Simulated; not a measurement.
Relaxing scandium (diamond)

Level of theory: DFT, PBEsol, plane waves (420 eV) with PAW, scalar-relativistic. The PAW files were generated under PBE, with cores re-solved for the functional.

k-point mesh 9×9×9, Fermi-Dirac smearing 0.1 eV, no spin polarisation. Cell and atoms relax.

Starting structure:

```xyz
2
Lattice="0.0000 3.2317 3.2317 3.2317 0.0000 3.2317 3.2317 3.2317 0.0000" Properties=species:S:1:pos:R:3 pbc="T T T"
Sc    0.8079    0.8079    0.8079
Sc    5.6556    5.6556    5.6556
```

The pressure at the start is -0.8 GPa. By how much does the volume change?

From 33.75 to 31.25 Å³ per atom, -7.4 %. The final cell has a = 6.300 Å.

How much energy does the relaxation gain?

6.6 meV per atom.

Path of the relaxation (the plane waves are chosen anew near the end, which can shift the energy a little):

```csv
step,E − E(final) (meV/atom),V (Å³/atom),P (GPa),max force (eV/Å)
0,6.59,33.753,-0.75,0.000
1,2.92,32.862,-0.54,0.000
2,0.01,30.804,0.16,0.000
3,-0.15,31.251,-0.02,0.000
4,0.00,31.251,-0.02,0.000
```

Cost: the PBEsol relaxation behind this (2 atoms in its input) took 5 s on 2 threads (processor not recorded). The program was a development build.
